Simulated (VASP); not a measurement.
# RbCl (Pm-3m) in VASP: further runs, part 2 of 2

VASP 6.6.1. The steps go on from the part before.

**4. Single point, PBE**

Contents of INCAR:

```
SYSTEM = RbCl
  PREC = Accurate
  ENCUT = 520
  EDIFF = 1E-6
  ISMEAR = 0
  SIGMA = 0.02
  LREAL = .False.
  LASPH = .True.
  NELM = 60
  ALGO = Normal
  ISIF = 2
  LWAVE = .False.
  LCHARG = .False.
  GGA = PE
  NBANDS = 15
```

Contents of KPOINTS:

```
regular mesh
0
Gamma
  6 6 6
  0 0 0
```

Contents of POSCAR:

```
RbCl
1.0
    4.0029260536      0.0000000000      0.0000000000
    0.0000000000      4.0029260536      0.0000000000
    0.0000000000      0.0000000000      4.0029260536
Rb Cl
1 1
Direct
    0.5000000000      0.5000000000      0.5000000000
    0.0000000000      0.0000000000      0.0000000000
```

Potentials or basis: VASP PAW PBE potentials, release 64 (Rb_sv, Cl).

The run is started by

```sh
$ cat potpaw_PBE.64/Rb_sv/POTCAR potpaw_PBE.64/Cl/POTCAR > POTCAR
$ mpirun -np 1 vasp_std > vasp.out
```

OUTCAR:

```text
SYSTEM = RbCl
   PREC = Accurate
   ENCUT = 520
   EDIFF = 1E-6
   ISMEAR = 0
   LREAL = .False.
   LASPH = .True.
   NELM = 60
   ISIF = 2
   GGA = PE

 ion  position               nearest neighbor table
   1  0.500  0.500  0.500-   2 3.47   2 3.47   2 3.47   2 3.47   2 3.47   2 3.47   2 3.47   2 3.47

   2  0.000  0.000  0.000-   1 3.47   1 3.47   1 3.47   1 3.47   1 3.47   1 3.47   1 3.47   1 3.47

  LATTYP: Found a simple cubic cell.
 ALAT       =     4.0029260536

  Lattice vectors:

 A1 = (   4.0029260536,   0.0000000000,   0.0000000000)
 A2 = (   0.0000000000,   4.0029260536,   0.0000000000)
 A3 = (   0.0000000000,   0.0000000000,   4.0029260536)

Analysis of symmetry for initial positions (statically):
=====================================================================
 Subroutine PRICEL returns:
 Original cell was already a primitive cell.

 Routine SETGRP: Setting up the symmetry group for a
 simple cubic supercell.

 Subroutine GETGRP returns: Found 48 space group operations
 (whereof 48 operations were pure point group operations)
 out of a pool of 48 trial point group operations.

The static configuration has the point symmetry O_h .

Analysis of symmetry for dynamics (positions and initial velocities):
=====================================================================
 Subroutine PRICEL returns:
 Original cell was already a primitive cell.

 Routine SETGRP: Setting up the symmetry group for a
 simple cubic supercell.

 Subroutine GETGRP returns: Found 48 space group operations
 (whereof 48 operations were pure point group operations)
 out of a pool of 48 trial point group operations.

The dynamic configuration has the point symmetry O_h .

 Subroutine INISYM returns: Found 48 space group operations
 (whereof 48 operations are pure point group operations),
 and found     1 'primitive' translations

----------------------------------------------------------------------------------------

                                     Primitive cell

  volume of cell :      64.1406

  direct lattice vectors                    reciprocal lattice vectors
     4.002926054  0.000000000  0.000000000     0.249817255  0.000000000  0.000000000
     0.000000000  4.002926054  0.000000000     0.000000000  0.249817255  0.000000000
     0.000000000  0.000000000  4.002926054     0.000000000  0.000000000  0.249817255

  length of vectors
     4.002926054  4.002926054  4.002926054     0.249817255  0.249817255  0.249817255

  position of ions in fractional coordinates (direct lattice)
     0.500000000  0.500000000  0.500000000
     0.000000000  0.000000000  0.000000000

  ion indices of the primitive-cell ions
   primitive index   ion index
                 1           1
                 2           2

----------------------------------------------------------------------------------------

 KPOINTS: regular mesh

Automatic generation of k-mesh.
 Grid dimensions read from file:
 generate k-points for:    6    6    6

 Generating k-lattice:

  Cartesian coordinates                     Fractional coordinates (reciprocal lattice)
     0.041636209  0.000000000  0.000000000     0.166666667  0.000000000  0.000000000
     0.000000000  0.041636209  0.000000000     0.000000000  0.166666667  0.000000000
     0.000000000  0.000000000  0.041636209     0.000000000  0.000000000  0.166666667

[... 35 lines left out ...]
   total plane-waves  NPLWV =  27000
   dimension x,y,z NGX =    30 NGY =   30 NGZ =   30
   dimension x,y,z NGXF=    60 NGYF=   60 NGZF=   60
   ions per type =               1   1
   NGX,Y,Z   is equivalent  to a cutoff of  12.46, 12.46, 12.46 a.u.
   NGXF,Y,Z  is equivalent  to a cutoff of  24.92, 24.92, 24.92 a.u.
 SYSTEM =  RbCl
   PREC   = accura    normal or accurate (medium, high low for compatibility)
   ISTART =      0    job   : 0-new  1-cont  2-samecut
   ICHARG =      2    charge: 1-file 2-atom 10-const
   ISPIN  =      1    spin polarized calculation?
   LNONCOLLINEAR =      F non collinear calculations
   LSORBIT =      F    spin-orbit coupling
   LASPH  =      T    aspherical Exc in radial PAW
   ENCUT  =  520.0 eV  38.22 Ry    6.18 a.u.   7.44  7.44  7.44*2*pi/ulx,y,z
   NELM   =     60;   NELMIN=  2; NELMDL= -5     # of ELM steps
   EDIFF  = 0.1E-05   stopping-criterion for ELM
   LREAL  =      F    real-space projection
   EDIFFG = 0.1E-04   stopping-criterion for IOM
   NSW    =      0    number of steps for IOM
   IBRION =     -1    ionic relax: 0-MD 1-quasi-New 2-CG
   NFREE  =      0    steps in history (QN), initial steepest desc. (CG)
   ISIF   =      2    stress and relaxation
   ISYM   =      2    0-nonsym 1-usesym 2-fastsym
   POTIM  = 0.5000    time-step for ionic-motion
   TEBEG  =    0.0;   TEEND  =   0.0 temperature during run
   PSTRESS=    0.0 pullay stress
   NELECT =      16.0000    total number of electrons
   NUPDOWN=      -1.0000    fix difference up-down
   EMIN   =  10.00;   EMAX   =-10.00  energy-range for DOS
   EFERMI =   0.00;   METHOD = LEGACY
   ISMEAR =     0;   SIGMA  =   0.02  broadening in eV -4-tet -1-fermi 0-gaus
   EFERMI_NEDOS =   21; number of points for ismear=-14 and -15
   IALGO  =     38    algorithm
   IMIX   =      4    mixing-type and parameters
     AMIX     =   0.40;   BMIX     =  1.00
     AMIX_MAG =   1.60;   BMIX_MAG =  1.00
  volume/ion in A,a.u.               =      32.07       216.42
  Fermi-wavevector in a.u.,A,eV,Ry     =   1.030554  1.947464 14.449942  1.062041
  Thomas-Fermi vector in A             =   2.164658
   LORBIT       =      0    0 simple, 1 ext, 2 COOP (PROOUT), +10 PAW based schemes
   GGA     = PE    functional components
   LHFCALC =     F    Hartree Fock is set to
   AEXX    =    0.0000 exact exchange contribution
   IVDW    =     0    specifies the selected vdW correction
   LEPSILON=     F    determine dielectric tensor
   LRPA    =     F    only Hartree local field effects (RPA)
 non-spin polarized calculation
 Gauss-broadening in eV      SIGMA  =   0.02
  energy-cutoff  :      520.00
  volume of cell :       64.14
 maximum number of plane-waves:      1755
 NGX is ok and might be reduce to    30
   NGX = 15   NGY = 15   NGZ = 15

 number of electron      15.9999998 magnetization

 Free energy of the ion-electron system (eV)
  ---------------------------------------------------
  ext. energy  EPLUGINS =         0.00000000
  ---------------------------------------------------
  free energy    TOTEN  =        -6.55333109 eV

  energy without entropy =       -6.55333109  energy(sigma->0) =       -6.55333109

 E-fermi :  -0.7926     XC(G=0):  -7.9381

 val. band max:       -0.9770862948   @ k =   0.5000   0.5000   0.0000
 cond. band min:       3.7728084996   @ k =   0.0000   0.0000   0.0000
 fundamental gap:      4.7498947944
 Fermi energy:        -0.7925509297

 k-point     1 :       0.0000    0.0000    0.0000
  band No.  band energies     occupation
      1     -25.6198      2.00000
      2     -13.2971      2.00000
      3      -9.5534      2.00000
      4      -9.5534      2.00000
      5      -9.5534      2.00000
      6      -1.0743      2.00000
      7      -1.0743      2.00000
      8      -1.0743      2.00000
      9       3.7728      0.00000
     10       5.2954      0.00000
     11       5.2954      0.00000
     12       9.8356      0.00000
     13       9.8356      0.00000
     14       9.8356      0.00000
[... 329 lines left out ...]
      2     -13.0275      2.00000
      3      -9.8354      2.00000
      4      -9.8354      2.00000
      5      -9.8354      2.00000
      6      -2.0844      2.00000
      7      -2.0844      2.00000
      8      -2.0844      2.00000
      9       8.4849      0.00000
     10       8.4849      0.00000
     11       8.4849      0.00000
     12       8.5195      0.00000
     13       8.5195      0.00000
     14       8.5195      0.00000
     15      12.0839      0.00000

------------------------ aborting loop because EDIFF is reached ----------------------------------------

  FORCE on cell =-STRESS in cart. coord.  units (eV):
  Direction    XX          YY          ZZ          XY          YZ          ZX
  --------------------------------------------------------------------------------------
  -------------------------------------------------------------------------------------
  Total       -0.0062098     -0.0062098     -0.0062098      0.0000000      0.0000000      0.0000000
  in kB       -0.1551144     -0.1551144     -0.1551144      0.0000000      0.0000000      0.0000000
  external PRESSURE =      -0.1551144 kB  Pullay stress =       0.0000000 kB

 VOLUME and BASIS-vectors are now :
 -----------------------------------------------------------------------------
  energy-cutoff  :      520.00
  volume of cell :       64.14
      direct lattice vectors                 reciprocal lattice vectors
     4.002926054  0.000000000  0.000000000     0.249817255  0.000000000  0.000000000
     0.000000000  4.002926054  0.000000000     0.000000000  0.249817255  0.000000000
     0.000000000  0.000000000  4.002926054     0.000000000  0.000000000  0.249817255

 POSITION                                       TOTAL-FORCE (eV/Angst)
 -----------------------------------------------------------------------------------
      2.00146      2.00146      2.00146         0.000000      0.000000      0.000000
      0.00000      0.00000      0.00000         0.000000      0.000000      0.000000
 -----------------------------------------------------------------------------------
    total drift:                                0.000000      0.000000      0.000000

  FREE ENERGIE OF THE ION-ELECTRON SYSTEM (eV)
  ---------------------------------------------------
  free  energy   TOTEN  =        -6.5533310865 eV

  energy  without entropy=       -6.5533310865  energy(sigma->0) =       -6.55333109
```

OSZICAR:

```text
N       E                     dE             d eps       ncg     rms          rms(c)
DAV:   1     0.732134337925E+02    0.73213E+02   -0.68729E+03   600   0.908E+02
DAV:   2    -0.188780053905E+01   -0.75101E+02   -0.69821E+02   856   0.175E+02
DAV:   3    -0.678950460324E+01   -0.49017E+01   -0.48804E+01   829   0.423E+01
DAV:   4    -0.693098349883E+01   -0.14148E+00   -0.14147E+00   860   0.517E+00
DAV:   5    -0.693332585557E+01   -0.23424E-02   -0.23423E-02   841   0.569E-01    0.280E+00
DAV:   6    -0.659362434459E+01    0.33970E+00   -0.37173E-01   740   0.331E+00    0.213E+00
DAV:   7    -0.655188411709E+01    0.41740E-01   -0.10596E-01   754   0.191E+00    0.134E+00
DAV:   8    -0.655323968559E+01   -0.13556E-02   -0.17413E-02   827   0.863E-01    0.252E-01
DAV:   9    -0.655308311671E+01    0.15657E-03   -0.11752E-03   796   0.195E-01    0.113E-01
DAV:  10    -0.655333098850E+01   -0.24787E-03   -0.37438E-04   685   0.140E-01    0.156E-02
DAV:  11    -0.655333108654E+01   -0.98044E-07   -0.87047E-06   846   0.212E-02
   1 F= -.65533311E+01 E0= -.65533311E+01  d E =-.166810E-40
```

Run time: 9.2 s. Hardware: 1 thread of Intel Xeon Platinum 8488C (Sapphire Rapids), shared host; peak memory 0.17 GiB.

What came out:

* Free energy: -6.5533 eV
* Pressure: 0.0 GPa
* Band gap on the k mesh: 4.75 eV, indirect (least direct gap 4.85 eV)

Levels at points of the mesh, in eV from the valence-band top:
```csv
k point,band 6,band 7,band 8,band 9,band 10,band 11
"(0.00, 0.00, 0.00)",-0.10,-0.10,-0.10,4.75,6.27,6.27
"(0.50, 0.00, 0.00)",-1.41,-0.18,-0.18,7.53,7.84,8.06
"(0.50, 0.50, 0.00)",-0.80,-0.80,0.00,6.15,6.87,8.80
"(0.50, 0.50, 0.50)",-1.11,-1.11,-1.11,9.46,9.46,9.46
```
